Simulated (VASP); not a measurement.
# Cr in VASP: settings compared, part 2 of 2

VASP 6.6.1.

## 3. Work function, PBE

Input file INCAR:

```
PREC     = Accurate       # precision mode
ENCUT    = 520            # plane-wave cutoff, eV
EDIFF    = 1E-7           # SCF threshold, eV
ISMEAR   = -1             # smearing method
SIGMA    = 0.05           # smearing width, eV
LREAL    = False          # projectors in reciprocal space
LASPH    = True           # aspherical terms in the spheres
NELM     = 100            # most SCF steps
ALGO     = Normal         # electronic algorithm
ISIF     = 2              # what is computed and relaxed
LWAVE    = False          # write WAVECAR
LCHARG   = True           # write CHGCAR
GGA      = PE             # functional
LELF     = True           # ELF
LVHAR    = True         
LVACPOTAV= True
```

Input file KPOINTS:

```
regular mesh
0
Gamma
  12 9 1
```

Input file POSCAR:

```
Cr
1.0
    2.8850000000      0.0000000000      0.0000000000
    0.0000000000      4.0800061274      0.0000000000
    0.0000000000      0.0000000000     26.1600122549
Cr
10
Direct
    0.0000000000      0.0000000000      0.3440365361
    0.5000000000      0.5000000000      0.3440365361
    0.5000000000      0.0000000000      0.4220182680
    0.0000000000      0.5000000000      0.4220182680
    0.0000000000      0.0000000000      0.5000000000
    0.5000000000      0.5000000000      0.5000000000
    0.5000000000      0.0000000000      0.5779817320
    0.0000000000      0.5000000000      0.5779817320
    0.0000000000      0.0000000000      0.6559634639
    0.5000000000      0.5000000000      0.6559634639
```

Potentials or basis: VASP PAW PBE potentials, release 64 (Cr_pv).

The run is started by

```sh
$ cat potpaw_PBE.64/Cr_pv/POTCAR > POTCAR
$ mpirun -np 1 vasp_std > vasp.out
```

OUTCAR:

```text
PREC = Accurate
   ENCUT = 520
   EDIFF = 1E-7
   ISMEAR = -1
   LREAL = False
   LASPH = True
   NELM = 100
   ISIF = 2
   GGA = PE

 ion  position               nearest neighbor table
   1  0.000  0.000  0.344-   3 2.50   3 2.50   2 2.50   2 2.50   2 2.50   2 2.50   4 2.88   4 2.88

   2  0.500  0.500  0.344-   4 2.50   4 2.50   1 2.50   1 2.50   1 2.50   1 2.50   3 2.88   3 2.88

   3  0.500  0.000  0.422-   1 2.50   1 2.50   4 2.50   4 2.50   4 2.50   4 2.50   5 2.50   5 2.50
                             2 2.88   2 2.88   6 2.89   6 2.89
   4  0.000  0.500  0.422-   2 2.50   2 2.50   3 2.50   3 2.50   3 2.50   3 2.50   6 2.50   6 2.50
                             1 2.88   1 2.88   5 2.89   5 2.89
   5  0.000  0.000  0.500-   6 2.50   6 2.50   6 2.50   6 2.50   3 2.50   7 2.50   7 2.50   3 2.50
                             8 2.89   4 2.89   4 2.89   8 2.89
   6  0.500  0.500  0.500-   5 2.50   5 2.50   5 2.50   5 2.50   4 2.50   8 2.50   8 2.50   4 2.50
                             3 2.89   3 2.89   7 2.89   7 2.89
   7  0.500  0.000  0.578-   9 2.50   9 2.50   8 2.50   8 2.50   8 2.50   8 2.50   5 2.50   5 2.50
                            10 2.88  10 2.88   6 2.89   6 2.89
   8  0.000  0.500  0.578-  10 2.50  10 2.50   7 2.50   7 2.50   7 2.50   7 2.50   6 2.50   6 2.50
                             9 2.88   9 2.88   5 2.89   5 2.89
[... 230 lines left out ...]
      2     -42.3297      2.00000
      3     -42.3272      2.00000
      4     -42.2195      2.00000
      5     -42.1649      2.00000
      6     -42.1344      2.00000
[... 1789 lines left out ...]
     71       1.9747      0.00000
     72       2.1241      0.00000

 [... further k-points ...]
[... 5 lines left out ...]
  --------------------------------------------------------------------------------------
  -------------------------------------------------------------------------------------
  Total      -12.5177455    -13.1632961     -9.3264530      0.0000000      0.0000000      0.0000000
  in kB      -65.1316566    -68.4905507    -48.5268959      0.0000000      0.0000000      0.0000000
  external PRESSURE =     -60.7163677 kB  Pullay stress =       0.0000000 kB

 VOLUME and BASIS-vectors are now :
 -----------------------------------------------------------------------------
  energy-cutoff  :      520.00
  volume of cell :      307.92
      direct lattice vectors                 reciprocal lattice vectors
     2.885000000  0.000000000  0.000000000     0.346620451  0.000000000  0.000000000
     0.000000000  4.080006127  0.000000000     0.000000000  0.245097671  0.000000000
     0.000000000  0.000000000 26.160012255     0.000000000  0.000000000  0.038226282

 POSITION                                       TOTAL-FORCE (eV/Angst)
 -----------------------------------------------------------------------------------
      0.00000      0.00000      9.00000        -0.000000     -0.000000      0.799062
      1.44250      2.04000      9.00000        -0.000000      0.000000      0.799062
      1.44250      0.00000     11.04000         0.000000     -0.000000     -0.464392
      0.00000      2.04000     11.04000        -0.000000     -0.000000     -0.464392
      0.00000      0.00000     13.08001         0.000000     -0.000000     -0.000000
      1.44250      2.04000     13.08001        -0.000000     -0.000000     -0.000000
      1.44250      0.00000     15.12001        -0.000000     -0.000000      0.464392
      0.00000      2.04000     15.12001         0.000000     -0.000000      0.464392
      0.00000      0.00000     17.16001         0.000000     -0.000000     -0.799062
      1.44250      2.04000     17.16001         0.000000      0.000000     -0.799062
 -----------------------------------------------------------------------------------
    total drift:                                0.000000      0.000000      0.000000

  FREE ENERGIE OF THE ION-ELECTRON SYSTEM (eV)
  ---------------------------------------------------
  free  energy   TOTEN  =       -90.1145262892 eV

  energy  without entropy=      -90.0277542196  energy(sigma->0) =      -90.07114025
```

OSZICAR:

```text
N       E                     dE             d eps       ncg     rms          rms(c)
DAV:   1     0.147512085629E+04    0.14751E+04   -0.74284E+04  6000   0.171E+03
DAV:   2    -0.107168468651E+02   -0.14858E+04   -0.14530E+04  5040   0.534E+02
DAV:   3    -0.102775073994E+03   -0.92058E+02   -0.89454E+02  7600   0.139E+02
[... 26 lines left out ...]
DAV:  30    -0.901145243256E+02   -0.28970E-05   -0.17511E-07  3944   0.265E-03    0.483E-04
DAV:  31    -0.901145252236E+02   -0.89796E-06   -0.28471E-08  3504   0.551E-04    0.184E-04
DAV:  32    -0.901145259850E+02   -0.76139E-06   -0.37257E-08  3552   0.286E-04    0.189E-04
DAV:  33    -0.901145261899E+02   -0.20496E-06   -0.12419E-08  3400   0.455E-04    0.155E-04
DAV:  34    -0.901145262892E+02   -0.99259E-07   -0.61284E-09  3352   0.230E-04
   1 F= -.90114526E+02 E0= -.90071140E+02  d E =-.867721E-01
```

stdout:

```text
POSCAR found type information on POSCAR Cr
 POSCAR found :  1 types and      10 ions
 scaLAPACK will be used
 LDA part: xc-table for (Slater+PW92), standard interpolation
 POSCAR, INCAR and KPOINTS ok, starting setup
 FFT: planning ... GRIDC
 FFT: planning ... GRID_SOFT
 FFT: planning ... GRID
 WAVECAR not read
 entering main loop
```

Run time: 56 min. Hardware: 1 thread of Intel Xeon Platinum 8375C at 2.90GHz (Ice Lake), shared host; peak memory 0.69 GiB.

What came out:

```yaml
Free_energy: -90.1145 eV
Largest_force: 0.799 eV/Å
Band_gap_on_the_k_mesh: none (metal or under the smearing width)
```

Forces on the atoms (eV/Å):
```
Cr   0.000  0.000  0.799
Cr   0.000  0.000  0.799
Cr   0.000  0.000 -0.464
Cr   0.000  0.000 -0.464
Cr   0.000  0.000  0.000
Cr   0.000  0.000  0.000
Cr   0.000  0.000  0.464
Cr   0.000  0.000  0.464
Cr   0.000  0.000 -0.799
Cr   0.000  0.000 -0.799
```

Levels at points of the mesh, in eV from the Fermi level:
```
           k point  band 56  band 57  band 58  band 59  band 60  band 61  band 62  band 63  band 64  band 65
(0.00, 0.00, 0.00)    -0.66    -0.23    -0.02     0.05     0.48     0.49     0.51     0.72     0.82     0.86
(0.50, 0.00, 0.00)    -1.07    -0.75    -0.75    -0.69    -0.69    -0.57    -0.57     0.11     0.11     0.66
```

Caveat: the run has no spin polarisation.

## 4. Work function, PBEsol

INCAR: that of step 3 with these lines changed.

```diff
@@ -12,3 +12,3 @@
 LCHARG   = True           # write CHGCAR
-GGA      = PE             # functional
+GGA      = PS             # functional
 LELF     = True           # ELF
```

KPOINTS is that of step 3.

POSCAR is that of step 3.

Potentials or basis: VASP PAW PBE potentials, release 64 (Cr_pv).

The run is started by

```sh
$ cat potpaw_PBE.64/Cr_pv/POTCAR > POTCAR
$ mpirun -np 1 vasp_std > vasp.out
```

OUTCAR:

```text
PREC = Accurate
   ENCUT = 520
   EDIFF = 1E-7
   ISMEAR = -1
   LREAL = False
   LASPH = True
   NELM = 100
   ISIF = 2
   GGA = PS

 ion  position               nearest neighbor table
   1  0.000  0.000  0.344-   3 2.50   3 2.50   2 2.50   2 2.50   2 2.50   2 2.50   4 2.88   4 2.88

   2  0.500  0.500  0.344-   4 2.50   4 2.50   1 2.50   1 2.50   1 2.50   1 2.50   3 2.88   3 2.88

   3  0.500  0.000  0.422-   1 2.50   1 2.50   4 2.50   4 2.50   4 2.50   4 2.50   5 2.50   5 2.50
                             2 2.88   2 2.88   6 2.89   6 2.89
   4  0.000  0.500  0.422-   2 2.50   2 2.50   3 2.50   3 2.50   3 2.50   3 2.50   6 2.50   6 2.50
                             1 2.88   1 2.88   5 2.89   5 2.89
[... 2047 lines left out ...]
 VOLUME and BASIS-vectors are now :
 -----------------------------------------------------------------------------
  energy-cutoff  :      520.00
  volume of cell :      307.92
      direct lattice vectors                 reciprocal lattice vectors
     2.885000000  0.000000000  0.000000000     0.346620451  0.000000000  0.000000000
     0.000000000  4.080006127  0.000000000     0.000000000  0.245097671  0.000000000
     0.000000000  0.000000000 26.160012255     0.000000000  0.000000000  0.038226282

 POSITION                                       TOTAL-FORCE (eV/Angst)
 -----------------------------------------------------------------------------------
      0.00000      0.00000      9.00000         0.000000      0.000000      1.116145
      1.44250      2.04000      9.00000         0.000000     -0.000000      1.116145
      1.44250      0.00000     11.04000        -0.000000     -0.000000     -0.459240
      0.00000      2.04000     11.04000         0.000000     -0.000000     -0.459240
      0.00000      0.00000     13.08001        -0.000000      0.000000      0.000000
      1.44250      2.04000     13.08001        -0.000000     -0.000000     -0.000000
      1.44250      0.00000     15.12001        -0.000000      0.000000      0.459240
      0.00000      2.04000     15.12001        -0.000000      0.000000      0.459240
      0.00000      0.00000     17.16001         0.000000     -0.000000     -1.116145
      1.44250      2.04000     17.16001         0.000000      0.000000     -1.116145
 -----------------------------------------------------------------------------------
    total drift:                                0.000000      0.000000     -0.000000

  FREE ENERGIE OF THE ION-ELECTRON SYSTEM (eV)
  ---------------------------------------------------
  free  energy   TOTEN  =       -96.4347721551 eV

  energy  without entropy=      -96.3473132315  energy(sigma->0) =      -96.39104269
```

OSZICAR:

```text
N       E                     dE             d eps       ncg     rms          rms(c)
DAV:   1     0.147961897489E+04    0.14796E+04   -0.74041E+04  5952   0.171E+03
DAV:   2    -0.181536893904E+02   -0.14978E+04   -0.14645E+04  5040   0.535E+02
DAV:   3    -0.111412450559E+03   -0.93259E+02   -0.90652E+02  7552   0.140E+02
[... 25 lines left out ...]
DAV:  29    -0.964347686709E+02   -0.61253E-05   -0.32537E-07  3824   0.110E-03    0.148E-03
DAV:  30    -0.964347707697E+02   -0.20988E-05   -0.13924E-07  3792   0.201E-03    0.325E-04
DAV:  31    -0.964347719528E+02   -0.11832E-05   -0.90862E-08  3728   0.105E-03    0.688E-04
DAV:  32    -0.964347720797E+02   -0.12689E-06   -0.23206E-08  3384   0.112E-03    0.197E-04
DAV:  33    -0.964347721551E+02   -0.75368E-07   -0.51506E-09  3344   0.229E-04
   1 F= -.96434772E+02 E0= -.96391043E+02  d E =-.874589E-01
```

Run time: 49 min. Hardware: 1 thread of Intel Xeon Platinum 8375C at 2.90GHz (Ice Lake), shared host; peak memory 0.69 GiB.

Results:

```yaml
Free_energy: -96.4348 eV
Largest_force: 1.116 eV/Å
Band_gap_on_the_k_mesh: none (metal or under the smearing width)
```

Forces on the atoms (eV/Å):
```
Cr   0.000  0.000  1.116
Cr   0.000  0.000  1.116
Cr   0.000  0.000 -0.459
Cr   0.000  0.000 -0.459
Cr   0.000  0.000  0.000
Cr   0.000  0.000  0.000
Cr   0.000  0.000  0.459
Cr   0.000  0.000  0.459
Cr   0.000  0.000 -1.116
Cr   0.000  0.000 -1.116
```

Caveat: the PAW data sets were made with another functional, which shifts forces and pressure a little; the run has no spin polarisation. Spin polarisation is off, so any magnetic state and its effect on volume and gap are missing.

## 5. Summary

| level | potentials or basis | gap on the mesh (eV) | largest force (eV/Å) |
| --- | --- | --- | --- |
| LDA | VASP PAW LDA potentials, release 64 (Cr_pv) | none | 1.35 |
| PBE | VASP PAW PBE potentials, release 64 (Cr_pv) | none | 0.80 |
| PBEsol | VASP PAW PBE potentials, release 64 (Cr_pv) | none | 1.12 |

Alike in all rows: task work function; no spin polarisation; cell as given; k mesh 12 × 9 × 1; cutoff (eV) 520; smearing fermi-dirac 0.05 eV.

Caveats: the run has no spin polarisation; the PAW data sets were made with another functional, which shifts forces and pressure a little (some runs).

Total energies depend on the potentials used, so only differences within one code and one set of settings carry meaning.
